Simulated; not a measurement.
All cells below were computed with r2SCAN (plane-wave PAW, no spin polarisation, atoms fixed as given).

Task: Rank them by pressure, from most stretched to most compressed.
A.
Ca3SbO (500 eV, 7×7×7 mesh on the cell that ran, as a rule the primitive one, fermi-dirac 0.0679 eV)
Space group Pm-3m (No. 221). a = 4.855 Å, b = 4.855 Å, c = 4.855 Å, α = 90.00°, β = 90.00°, γ = 90.00°
```
atom  site  symmetry       x       y       z
  Ca    3d    4/mm.m  0.5000  0.0000  0.0000
  Sb    1b      m-3m  0.5000  0.5000  0.5000
   O    1a      m-3m  0.0000  0.0000  0.0000
```
B.
Sr (500 eV, 10×10×10 mesh on the cell that ran, as a rule the primitive one, fermi-dirac 0.1 eV)
Space group Im-3m (No. 229). a = 4.762 Å, b = 4.762 Å, c = 4.762 Å, α = 90.00°, β = 90.00°, γ = 90.00°
```csv
atom,site,symmetry,x,y,z
Sr,2a,m-3m,0.0000,0.0000,0.0000
```
C.
Lu2AlSi2 (500 eV, 6×4×4 mesh on the cell that ran, as a rule the primitive one, fermi-dirac 0.1 eV)
```
Lu Si Al
1.0
    -0.02119   -0.00160    4.01875
     4.16376   -2.85711    1.98823
     4.18340    2.85483   -2.03279
Lu Si Al
2 2 1
Direct
  0.51480 0.70337 0.71889
  0.49771 0.29168 0.29181
  0.81539 0.71018 0.31320
  0.22602 0.28484 0.70581
  0.99741 0.00532 0.00442
```

Result: A (-2.4 GPa), C (-0.9 GPa), B (0.5 GPa).

Origins: Sr, a known structure type with other elements, at an estimated volume; Lu2AlSi2, a known structure type with other elements, at an estimated volume; Ca3SbO, a known structure type with other elements, at an estimated volume. Caveats for one or more cells: the k mesh is coarse if the cell is a metal; many states at the Fermi level without spin polarisation, so a magnetic state may lie lower.

Cost: 3 timed runs behind this took 13 to 73 s of wall time each, on one thread (processor not recorded). The program was a development build.
